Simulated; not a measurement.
Ti started on a Sn site in chalcopyrite ZnSnP2, 64 atoms, charge 0

All numbers come from an electronic-structure code (PAW, plane waves, no spin–orbit coupling) at the single k point (¼, ¼, ¼) without its symmetry partners. The atoms were relaxed with PBEsol in a fixed cell; other functionals are single points on those atoms unless said otherwise. The valence top and gap of the host come from its small cell on a dense mesh, with the band extrema sought between the mesh points, lined up by the mean potential, PBEsol gap 0.80 eV, HSE06 gap 1.72 eV.

Cell: a = 11.244 Å, b = 11.244 Å, c = 11.281 Å, α = 90.00°, β = 90.00°, γ = 90.00°.

Nearest atoms after relaxation, from the placed atom (for vacancies from the middle of the vacant sites): P at 2.39 Å, P at 2.39 Å, P at 2.40 Å, P at 2.40 Å.

Chemical potentials μ are those of reference phases of the elements at zero temperature by the same functional (the usual solids, diamond for C, grey Sn, and the molecules H2, N2, O2, F2, Cl2, Br2 and S8).

```
functional  E(defect) − E(host) − Σ nμ + q·E_VBM (eV)  monopole (eV)  alignment (eV)  formation energy at E_F = VBM (eV)  moment (μB)              wall time, shared host
    PBEsol                                      -0.42           0.00            0.00                               -0.42  0 (no spin)  5.5 s on NVIDIA GB200 (relaxation)
     HSE06                                      -0.75           0.00            0.00                               -0.75  0 (no spin)                29 s on NVIDIA GB200
```

HSE06 one-electron levels near the gap (the ten most localised at most), from the host's valence top:

```
level (eV)  spin  filling  atoms sharing it  element of the atom with most weight
      1.45  both     0.00               3.7                                    Ti
      1.70  both     0.00               3.2                                    Ti
      1.87  both     0.00               8.1                                    Ti
```

All elements are taken at their own reference at once; growth conditions shift these energies, within the limits that competing phases set.

The runs had no spin; a d shell or close levels can favour a state with a moment.

One k point and a cell of this size can leave errors of several tenths of an eV in such numbers.
